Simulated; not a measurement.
**Settings compared: YSn3**

The command:

```bash
dft run input.yaml --threads 1 --pin off --max-ram 2560MiB --backend cpu --events-out ev --progress --plain --runs-dir out
```

Input:

```yaml
crystal:
  lattice:
    - [4.66652544, -0.04877978, 0.00659956]
    - [-0.04877978, 4.69902064, 0.05128666]
    - [0.00659956, 0.05128666, 4.77166137]
  atoms:
    - { symbol: "Y", position: [0.942762, 0.91615, 0.990584] }
    - { symbol: Sn, position: [0.983716, 0.489619, 0.403781] }
    - { symbol: Sn, position: [0.410323, 0.911781, 0.492487] }
    - { symbol: Sn, position: [0.498528, 0.575208, 0.036359] }
kpoints:
  mp_grid: { grid: [4, 4, 4], shift: [0.0, 0.0, 0.0] }
magnetization:
  spin_polarized: false
scf:
  occupations: { method: fermi_dirac, width: 0.0169 }
hamiltonian:
  pseudopotentials: { kind: paw }
  xc: pbe
basis:
  ecutwfc: 420
output:
  forces: true
  stress: true
  eigenvalues: true
```

Origin of the cell: a known structure type with other elements, at an estimated volume, so it need not be a known compound.

Output of this run (shortened):

```
Pseudopotentials: kind: paw
Pseudopotential: Y, paw, valence charge 11, recommended cutoff 420 eV (normal), Y.paw
Pseudopotential: Sn, paw, valence charge 14, recommended cutoff 420 eV (normal), Sn.paw
Functional definition: PBE
  exchange = pbe_x(kappa = kappa, mu = beta*pi^2/3)
  correlation = pbe_c(beta = beta)
Crystal: 4 atoms, lattice volume = 104.610 Å³
Basis set: ecut = 420 eV, 2043 PW (Γ), exchange–correlation on 64×64×64 points (8 copies of the dense FFT grid, shifted against one another)
Bands: 32, of which v1, the nominal top of the filled ones, is band 27 counted from 1 (26 counted from 0)
Symmetry: 1 space group operations
Space group: P1 (ITA 1), of the structure as read, at distance tolerance 4.7e-5 Å
k-points: 36 of 64 (time reversal used)
[… 4 lines left out …]
Initial density: superposition of atomic densities (neutral atoms: chi_scale 0, normalization atom), corrected by the library's trained network
Functional: x = pbe(κ = 0.804, μ = 0.219515), c = pbe(β = 0.066725)
SCF iter   1: F=—  HF=-21920.467552 eV  Δρ=2.78e-3  dr2=1.30e-2
SCF iter   2: F=—  HF=-21920.467128 eV  Δρ=1.76e-3  dr2=5.35e-3  defer=25
SCF iter   3: F=—  HF=-21920.466485 eV  Δρ=3.46e-4  dr2=2.64e-4  defer=25
SCF iter   4: F=—  HF=-21920.466462 eV  Δρ=1.48e-4  dr2=3.18e-5  defer=25
SCF iter   5: F=—  HF=-21920.466466 eV  Δρ=4.30e-5  dr2=2.80e-6  defer=25
SCF iter   6: F=—  HF=-21920.466466 eV  Δρ=1.50e-5  dr2=3.30e-7  defer=25
SCF iter   7: F=-21920.466466 eV  HF=-21920.466466 eV  Δρ=4.16e-6  dr2=2.90e-8
SCF 1 converged in 7 iterations: F = -21920.466466 eV  dr2 = 2.90e-8
SCF converged after 7 iterations
Free energy (F): -21920.466466 eV
Harris-Foulkes:  -21920.466466 eV  (|F-HF|=3.77e-9)
Internal energy: -21920.463251 eV  (E = F + TS)
E sigma→0 (E₀):  -21920.464858 eV
Entropy (-TS):   -0.003215 eV (-0.804 meV/atom)
Fermi energy:    11.810205 eV
--- Per-component energies (eV) ---
  E_band       = -315.524533
  E_kinetic    = 877.150300
  E_local      = -3350.040336  (includes V_loc(G=0)·N_el)
  E_nonlocal   = -46.051764
  E_hartree    = 1908.537895
  E_xc         = -1325.985841
  E_vxc        = -494.004907  (∫ρ·V_xc dr)
  E_paw        = -15234.817226  (= ΣΔE_a)
  E_vpaw       = -1119.652835  (= ΣTr[D̂ρ^β])
  E_aug_tail   = 0.000002  (compensation charges beyond the density's cutoff)
  E_ewald      = -4749.256281
  E_smearing   = -0.003215  (= −TS)
  Σ components = -21920.466466   (vs F -21920.466466, Δ=0.00e0)
--- Forces (eV/Å), atoms counted from 1 ---
  atom   1  Y      1.940476     4.127959    -1.970619
  atom   2  Sn    -0.143090    -2.660717     2.386558
  atom   3  Sn     0.774114     2.363676     0.975760
  atom   4  Sn    -2.571477    -3.830873    -1.391707
  max |Σ_I F_I| component: 4.44e-5 eV/Å
--- Stress (GPa, compression-positive) ---
       16.016215       6.267290       1.548732
        6.267290      12.914630      -2.707047
        1.548732      -2.707047      10.115633
  P = ⅓ Tr σ = 13.0155 GPa (130.155 kbar)
```

The same input was run again with these changes:

1. `hamiltonian.hubbard` default → { sites: [{ species: "Y", l: d, u_eff: 3.0 }], double_counting: fll }; `scf.occupations.width` 0.0169 → 0.05
2. `kpoints.mp_grid.grid` [4, 4, 4] → [3, 3, 3]; `basis.ecutwfc` 420 → "33.1 Ry"
3. `hamiltonian.pseudopotentials` { kind: paw } → { kind: nc, accuracy: standard }
4. `crystal.lattice` scaled; `scf.max_iter` default → 80

```
 run        end  SCF iterations  P (GPa)  max force component (eV/Å)  gap on mesh (eV)  moment (μB)  ΔE(σ→0) (meV/atom)
base  converged               7    13.02                       4.128              none            –                   0
   1  converged               9    15.69                       4.435              none            –                   –
   2  converged               7    12.40                       4.236              none            –              -45.66
   3  converged               9    11.58                       3.928              none            –                   –
   4  converged              12    -1.18                       0.559              none            –                   –
```

Energies are compared only where functional, datasets, charge and starting cell are the same.

Not properties of the system: run 2 (too coarse or loose: `kpoints.mp_grid.grid` = [3, 3, 3]), run 4 (a lattice typed in bohr).

Caveats of the base run: no moments, though an odd count or open d shells may carry them; the k mesh is coarse if the cell is a metal.

Run 3: the cutoff lies below the datasets' advice.

The base run ran for 8.5 s on 1 thread of Intel(R) Xeon(R) Platinum 8259CL CPU @ 2.50GHz (Skylake/Cascade Lake), with other jobs on the host, peak memory 0.47 GiB, from the program's own first density.
